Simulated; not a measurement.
# Two states of CoO

```yaml
crystal:
  lattice:
    - [4.23543, 2.11772, 2.11772]
    - [2.11772, 4.23543, 2.11772]
    - [2.11772, 2.11772, 4.23543]
  atoms:
    - { symbol: Co, position: [0.00000, 0.00000, 0.00000] }
    - { symbol: Co, position: [0.50000, 0.50000, 0.50000] }
    - { symbol: O, position: [0.25000, 0.25000, 0.25000] }
    - { symbol: O, position: [0.75000, 0.75000, 0.75000] }
```

Single point with PBE, with U_eff = 2.34 eV on Co d (all-electron-ortho-atomic projectors). Cutoff 420 eV, PAW datasets, 7×7×7 Γ-centred k mesh, gaussian filling (width 0.0606 eV).

State A: Co1 up, Co2 up (collinear spin). State B: Co1 up, Co2 down (collinear spin).

**Question.** Which state is lower, and how do they differ?

**Answer.** State B is lower by 61.3 meV an atom at zero smearing.

```
state  free energy (meV/atom)  largest moment in a small sphere (μB)  net moment (μB/cell)  gap on mesh (eV)  pressure (GPa)  largest force (eV/Å)
    A                    61.3                                   2.57                  6.00              0.89            10.8                  0.09
    B                     0.0                                   2.48                  0.00              1.68             7.7                  0.00
```

Origin: a known structure type with other elements, at an estimated volume, so it need not be a known compound. Caveats: gaps of Fe, Co and Ni magnets come out low on these datasets; the state breaks the symmetry of the cell; an odd or shifted mesh can miss the band edges, so this level's true gap may be smaller; atoms or cell far from equilibrium.

Time and hardware: of two timed runs behind this (inputs of 4 atoms), the shorter needed 24 s of wall time and the longer 61 s, on one thread (processor not recorded). The program was a development build.
